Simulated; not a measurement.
Computed with an electronic-structure code, DFT PBE, scalar-relativistic, plane waves, PAW. All cells share a 420 eV cutoff and Γ-centred k meshes spaced at most about 0.3 Å⁻¹ (about 0.25 or finer for metals, 2π included). No spin polarisation.

These are static total energies at zero pressure.

**Question.** Order these relaxed structures of Mg3Te by energy, lowest first, with the energy over the lowest of them.
A. Space group Im-3m (No. 229), cubic, a = 6.145 Å. Around Mg lie 2 Te at 3.07 Å and 4 Mg at 3.07 Å; Te has 6 Mg at 3.07 Å.
B. Space group Fm-3m (No. 225), cubic, a = 7.410 Å. Mg on a site of symmetry -43m is surrounded by 4 Mg at 3.21 Å, 4 Te at 3.21 Å and 6 Mg at 3.70 Å; Mg on a site of symmetry m-3m is surrounded by 8 Mg at 3.21 Å and 6 Te at 3.70 Å; Te is surrounded by 8 Mg at 3.21 Å and 6 Mg at 3.70 Å.
C. Space group P-6m2 (No. 187), hexagonal, a = 4.018 Å, c = 8.090 Å. Mg on a site of symmetry 3m has 3 Te at 2.93 Å, 3 Mg at 3.24 Å and 1 Mg at 3.57 Å; Mg on a site of symmetry -6m2 has 6 Mg at 3.24 Å, 6 Mg at 4.02 Å and 2 Te at 4.05 Å; Te is surrounded by 6 Mg at 2.93 Å, 6 Te at 4.02 Å and 2 Mg at 4.05 Å.
D. Space group P6_3/mmc (No. 194), hexagonal, a = 5.254 Å, c = 9.051 Å. Around Mg on a site of symmetry -6m2 lie 3 Te at 3.03 Å and 6 Mg at 3.40 Å; Mg on a site of symmetry 3m has 1 Te at 3.00 Å, 1 Mg at 3.05 Å, 6 Mg at 3.37–3.40 Å and 3 Te at 3.40 Å; around Te lie 5 Mg at 3.00–3.03 Å and 6 Mg at 3.40 Å.

**Answer.** C (0 meV/atom), B (114 meV/atom), D (183 meV/atom), A (232 meV/atom). Forms: C P-6m2; B BiF3 (D0_3) type, Fm-3m; D Na3As type, P6_3/mmc; A Im-3m. Counting Mg atoms around Te (those within 1.25 times the shortest such distance or 1.15 times the sum of covalent radii, 1.27 where that leaves under three; a plus sign parts nearer from farther groups): C has Te 6; B has Te 8+6; D has Te 5+6; A has Te 6. All come from invented guesses. The lowest form computed isn't among them: it has Mg and Te ordered on fcc sites, space group P4/mmm (No. 123), 24.6 Å³/atom and lies 13 meV/atom below the best shown.

These runs have no spin–orbit coupling, which can matter for Te. Cells relaxed within their symmetry can be saddle points. Some types were kept out of the candidates beforehand, so the set may lack a known form.
